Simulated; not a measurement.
# SnO: a single-point run

Aim: a sound single-point run of SnO. The structure is shown as the input types it. The cell is built on a prototype (rocksalt) and needn't be the phase found in nature.

Program: an electronic-structure code. Level of theory: density functional or hybrid calculation with the settings of its input, plane waves (as first typed). These are calculated values, not measurements.

3 further runs of the same task are left out: 1 for a known fault of the program, 2 that didn't finish.

### Step 1. The starting structure

The structure is cubic, space group Fm-3m (No. 225). The conventional cell has a = 5.074 Å, b = 5.074 Å, c = 5.074 Å, α = 90.00°, β = 90.00°, γ = 90.00°. Sn (site symmetry m-3m) is surrounded by 6 O at 2.54 Å. O (site symmetry m-3m) has 6 Sn at 2.54 Å as nearest neighbours.

As a file:

```cif
data_structure
_symmetry_space_group_name_H-M 'P 1'
_symmetry_Int_Tables_number 1
_cell_length_a 3.5878
_cell_length_b 3.5878
_cell_length_c 3.5878
_cell_angle_alpha 60.000
_cell_angle_beta 60.000
_cell_angle_gamma 60.000
_cell_volume 32.66
loop_
_atom_site_label
_atom_site_type_symbol
_atom_site_fract_x
_atom_site_fract_y
_atom_site_fract_z
_atom_site_occupancy
Sn1 Sn 0.00000 0.00000 0.00000 1
O1 O 0.50000 0.50000 0.50000 1
```

### Step 2. The run

The input, input.yaml:

```yaml
crystal:
  lattice:
    - [0.0, 2.5369732561, 2.5369732561]
    - [2.5369732561, 0.0, 2.5369732561]
    - [2.5369732561, 2.5369732561, 0.0]
  atoms:
    - { symbol: Sn, position: [0.0, 0.0, 0.0] }
    - { symbol: O, position: [0.5, 0.5, 0.5] }
kpoints:
  mp_grid: { grid: [6, 6, 6] }
hamiltonian:
  xc: pbe
scf:
  occupations: { method: fixed }
  n_extra_bands: 4
  max_iter: 72
output:
  forces: true
  stress: true
  eigenvalues: true
basis:
  ecutwfc: 120
```

Run with:

```bash
dft run input.yaml --threads 4 --pin off --max-ram 3686MiB --backend cpu --events-out ev --progress --plain --runs-dir out
```

**Question.** How will this run end, and is anything wrong with its input?

The program finished normally, with warnings (band overlap at count, cutoff below recommended, metallic iterate). It gives a pressure of 77 GPa, which is large; a structure far from rest gives such values too, whatever the setting.

In the input, basis.ecutwfc is 120. The basis cutoff is far too low: the plane waves can't represent the orbitals near the cores. The potentials' recommended cutoff is 420 eV.

The test: delete basis.ecutwfc (the default then holds).

Run times: of two timed runs behind this (inputs of 2 atoms), the shorter took 2.8 s of wall time and the longer 3.2 s, on 4 threads (processor not recorded). For example: PBE single point, 3.2 s. The program was a development build.
